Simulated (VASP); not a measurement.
# BP: GW band gap, scheme by scheme

BP, F-43m (no. 216), 2 atoms in the cell. PBE, GW; PAW potentials P_GW, B_GW (PBE set).

| GW scheme | Iterations | Frequency points | Quasiparticle gap on the mesh (eV) | Gap of the starting point on the mesh (eV) | Quasiparticle gap at the zone centre (eV) | Starting gap at the zone centre (eV) | Correction of the gap between the band edges on the mesh (eV) |
|---|---|---|---|---|---|---|---|
| evGW0 low-scaling | 4 | 12 | 2.07 | 1.32 | 4.40 | 3.39 | 0.75 |
| evGW0 | 4 | 48 | 2.10 | 1.32 | 4.44 | 3.39 | 0.79 |
| QSGW0 | 4 | 48 | 2.11 | 1.32 | 4.49 | 3.39 | 0.80 |
| COHSEX | 6 | 1 | 3.09 | 1.32 | 5.48 | 3.39 | 1.78 |

Limits: the gaps are those between levels on the mesh, so a band edge that lies off it isn't seen; row 4: static COHSEX leaves out the dynamics of the screening and gives gaps that are too wide.

## Input of the first row

INCAR.step1:
```
ALGO     = Normal         # electronic algorithm
EDIFF    = 1E-8           # SCF threshold, eV
ENCUT    = 400            # plane-wave cutoff, eV
GGA      = PE             # functional
ISMEAR   = 0              # smearing method
KPAR     = 4            
LASPH    = True           # aspherical terms in the spheres
LCHARG   = False          # write CHGCAR
LREAL    = False          # projectors in reciprocal space
LWAVE    = True           # write WAVECAR
NELM     = 150            # most SCF steps
PREC     = Accurate       # precision mode
SIGMA    = 0.05           # smearing width, eV
```

INCAR.step2, as INCAR.step1 but for:
```
- ALGO = Normal
- NELM = 150
+ ALGO = Exact
+ ISTART = 1
+ LOPTICS = True
+ NBANDS = 152
+ NELM = 1
```

INCAR.step3:
```
ALGO     = EVGW0R         # electronic algorithm
ENCUT    = 400            # plane-wave cutoff, eV
ENCUTGW  = 200            # cutoff of the response function
GGA      = PE             # functional
ISMEAR   = 0              # smearing method
ISTART   = 1            
LASPH    = True           # aspherical terms in the spheres
LCHARG   = False          # write CHGCAR
LFOCKSTD = True         
LREAL    = False          # projectors in reciprocal space
LWAVE    = False          # write WAVECAR
MAXMEM   = 1800         
NBANDS   = 152            # bands
NBANDSGW = 14           
NELMGW   = 4            
NOMEGA   = 12             # frequency points
PREC     = Accurate       # precision mode
PRECFOCK = Fast         
SIGMA    = 0.05           # smearing width, eV
```

KPOINTS:
```
k-points
0
Gamma
  4 4 4
```

POSCAR:
```
BP
1.0
    0.0000000000      2.2690000000      2.2690000000
    2.2690000000      0.0000000000      2.2690000000
    2.2690000000      2.2690000000      0.0000000000
P B
1 1
Direct
    0.7500000000      0.7500000000      0.7500000000
    0.0000000000      0.0000000000      0.0000000000
```

Commands (each step's output is kept before the next begins):
```
cat potpaw_PBE.64/P_GW/POTCAR potpaw_PBE.64/B_GW/POTCAR > POTCAR
cp INCAR.step1 INCAR
mpirun -np 4 vasp_std > vasp.out
cp INCAR.step2 INCAR
mpirun -np 4 vasp_std > vasp.out
cp INCAR.step3 INCAR
mpirun -np 4 vasp_std > vasp.out
```

Changes of the last row against the first:
```
(step 3)
- ALGO = EVGW0R
- NOMEGA = 12
- NELMGW = 4
- MAXMEM = 1800
- LFOCKSTD = True
+ ALGO = QPGW
+ NOMEGA = 1
+ NELMGW = 6
+ LOPTICS = True
+ LPEAD = True
+ KPAR = 4
```

VASP 6.6.1 took 405 s on 4 cores (AMD EPYC 9R14 (Zen 4)), a shared host.
